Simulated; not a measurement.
Two states of GdCu2

```
Cu Gd
1.0
     0.00000    3.01999    3.01999
     3.01999    0.00000    3.01999
     3.01999    3.01999    0.00000
Cu Gd
2 1
Direct
  0.25000 0.25000 0.25000
  0.75000 0.75000 0.75000
  0.00000 0.00000 0.00000
```

Level: PBE, with U_eff = 6.65 eV on Cu d, U_eff = 5.2 eV on Gd f (all-electron-ortho-atomic projectors); 420 eV; 7×7×7 Γ-centred mesh; fermi-dirac occupations (width 0.0157 eV); the program, fixed geometry.

State A: no moments (no spin polarisation). State B: Gd3 up (collinear spin).

Compare the two self-consistent states.

State B is lower by 2860.7 meV an atom at zero smearing.

| state | free energy (meV/atom) | largest moment in a small sphere (μB) | net moment (μB/cell) | gap on mesh (eV) | pressure (GPa) | largest force (eV/Å) |
| --- | --- | --- | --- | --- | --- | --- |
| A | 2860.5 | 0.00 | 0.00 | metal | 27.0 | 0.00 |
| B | 0.0 | 7.04 | 7.41 | metal | 24.7 | 0.00 |

Origin: a known structure type with other elements, at an estimated volume, so it need not be a known compound. Caveats: atoms or cell far from equilibrium; open f shell without moments.

Of two timed runs behind this (inputs of 3 atoms), the shorter took 21 s of wall time and the longer 74 s, on one thread (processor not recorded). Launch command: `dft run input.yaml --threads 1 --pin off --max-ram 2560MiB --backend cpu --events-out ev --progress --plain --runs-dir out`. The program was a development build.
